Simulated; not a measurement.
## ReSb in the NiAs-type structure

The computed numbers are results of PBE, scalar-relativistic (no spin polarisation) in a plane-wave PAW code at 420 eV, Γ-centred 10×10×6 mesh, 0.05 eV Gaussian smearing; PAW files: the program's generated set soft_2.

```
CELL_PARAMETERS angstrom
4.32313 0.00000 0.00000
-2.16157 3.74394 0.00000
0.00000 0.00000 5.11456
ATOMIC_POSITIONS crystal
Re 0.00000 0.00000 0.00000
Re 0.00000 0.00000 0.50000
Sb 0.33333 0.66667 0.25000
Sb 0.66667 0.33333 0.75000
```

The cell came from substitution into a structure type; no database entry of this phase was matched, which doesn't show that none exists.

The geometry was relaxed with PBE and stays fixed; the gap of the first row includes a band path, the others are on their meshes. A negative pressure means that the level wants a smaller cell.

```json
{"level": "PBE", "k-mesh": "10×10×6", "gap (eV)": "metal", "P (GPa)": "0.0", "rough cost (core-min)": "–"}
```

What do the gap and the pressure become under r²SCAN (10×10×6, 500 eV)?

Gap zero (metallic), pressure -3.0 GPa; cost roughly 22 core-seconds.

And under PBEsol (10×10×6): gap, pressure?

Gap zero (metallic), pressure -5.5 GPa; cost about 9 core-seconds.

And under LDA (10×10×6): gap, pressure?

Gap zero (metallic), pressure -8.4 GPa; cost roughly 8 core-seconds.

Give the gap and the pressure for PBE with spin–orbit coupling (10×10×6).

Gap zero (metallic), pressure 0.5 GPa; cost roughly 80 core-seconds.

**Reading the ladder.**

To first order a pressure P at this geometry moves the equilibrium volume by ΔV/V ≈ P/B0, with B0 = 156 GPa from PBE's equation of state: r²SCAN −3.00/156.3 = −1.9 %, about 20.3 Å³/atom; PBEsol −5.53/156.3 = −3.5 %, about 20.0 Å³/atom; LDA −8.44/156.3 = −5.4 %, about 19.6 Å³/atom (from 20.70). These are estimates, not relaxations.

The pressures rise from LDA over PBEsol to PBE. The gradient terms favour an uneven density and so weaken the binding; PBEsol's are smaller than PBE's, and LDA has none.

Pressures are a third of the stress tensor's trace; costs are rough, on shared cores (Arm Neoverse V2).
